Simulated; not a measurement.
# Stability test of a TaH cell

All numbers below come from an electronic-structure code, DFT PBE, scalar-relativistic, plane waves, PAW. Plane waves to 420 eV, a k mesh through Γ of 14×14×12 on the computed 4-atom cell and Gaussian smearing (0.10 eV); no spin polarisation.

The cell below (4 atoms, P4/nmm (No. 129)) is relaxed within its symmetry. It is a trial structure, and others of TaH can lie lower.

```
CELL_PARAMETERS angstrom
3.38786 0.00000 0.00000
0.00000 3.38786 0.00000
0.00000 0.00000 3.61866
ATOMIC_POSITIONS crystal
Ta 0.00000 0.50000 0.26440
Ta 0.50000 0.00000 0.73560
H 0.00000 0.00000 0.00000
H 0.50000 0.50000 0.00000
```

For the test a repeat of it with 8 atoms was strained at random by about 1.5 %, the atoms were moved at random (σ = 0.05 Å), and all was relaxed without symmetry on a coarse k mesh with 0.1 eV smearing.

For metals, differences of a few meV/atom aren't resolved. Spin–orbit coupling is left out.

What happens?

It returns to P4/nmm (No. 129), within 1 meV/atom of the start's energy. No instability shows in this cell, though one random start can't exclude a very soft mode.

Cost: 3 runs of about 8.1 core-minutes in all, on Intel Xeon Platinum 8259CL (Skylake/Cascade Lake) (shared hosts).